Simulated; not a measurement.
Molecular dynamics on a 1×1×1 supercell (4 atoms) of Hg2TeO (ordering on zincblende), relaxed with r2SCAN. Forces come from r2SCAN in a PAW code: a Langevin thermostat at fixed volume, 100 K, steps of 1 fs. Spin polarisation is off, nuclei are classical, and the run is far too short for thermal averages. The structure comes from a prototype and may be hypothetical.

```yaml
crystal:
  lattice:
    - [2.0298973275, 1.1719617685, 7.1161181455]
    - [-2.0298973275, 1.1719617685, 7.1161181455]
    - [0.0, -2.3439235369, 7.1161181455]
  atoms:
    - { symbol: O, position: [-0.00057079, -0.00057079, -0.00057079] }
    - { symbol: Te, position: [0.5070346251, 0.5070346251, 0.5070346251] }
    - { symbol: Hg, position: [0.6420796031, 0.6420796031, 0.6420796031] }
    - { symbol: Hg, position: [0.1014565619, 0.1014565619, 0.1014565619] }
kpoints:
  mp_grid: { grid: [4, 4, 4] }
hamiltonian:
  xc: r2scan
scf:
  occupations: { method: fermi_dirac, width: 0.02 }
md:
  ensemble: nvt_langevin
  temperature: 100
  timestep: 1.0
  n_steps: 20
  initial_velocities: maxwell_boltzmann
  seed: 1474
```

Run as `dft run input.yaml --threads 4 --pin off --max-ram 3686MiB --backend cpu --events-out ev --progress --plain --runs-dir out`.

Q: It ran on 4 threads of Arm Neoverse V1, with other jobs on the host, load about 0.6 per core. About how long did it take, and how much host memory at the peak?

A: About 2.1 min, with a peak of 0.73 GiB.

```tsv
step	t (fs)	T (K)	free energy F from step 0 (meV/atom)	kinetic energy (meV/atom)	largest force (eV/Å)
0	0	75	0.0	9.7	0.06
1	1	81	0.0	10.4	0.06
2	2	84	0.1	10.8	0.06
3	3	82	0.1	10.6	0.08
4	4	90	0.2	11.6	0.10
5	5	77	0.3	10.0	0.12
6	6	80	0.4	10.4	0.14
7	7	67	0.5	8.7	0.16
8	8	80	0.6	10.3	0.18
9	9	87	0.7	11.2	0.19
10	10	102	0.9	13.2	0.21
11	11	104	1.0	13.5	0.22
12	12	102	1.1	13.2	0.24
13	13	114	1.2	14.7	0.25
14	14	122	1.4	15.8	0.26
15	15	121	1.5	15.6	0.27
16	16	122	1.6	15.8	0.27
17	17	119	1.7	15.3	0.28
18	18	108	1.7	14.0	0.29
19	19	129	1.8	16.7	0.29
20	20	126	1.8	16.2	0.28
```

The temperature starts at 75 K, is lowest at step 7 (67 K, 7 fs) and ends at 126 K. The first value is 3/4 of the setting, since velocities are drawn without the motion of the centre of mass and T is counted over all atoms. By the last step the atoms have moved 0.03 Å in the root mean square, the drift of the whole cell taken out, 0.04 Å at most.

Positions (Å) and forces (eV/Å) at step 20:
```
O   -0.007   0.018  -0.051     0.024   0.022   0.282
Te  -0.011  -0.008  10.820    -0.017   0.009  -0.033
Hg   0.022   0.017  13.723    -0.024  -0.006  -0.080
Hg  -0.015  -0.015   2.168     0.018  -0.026  -0.168
```
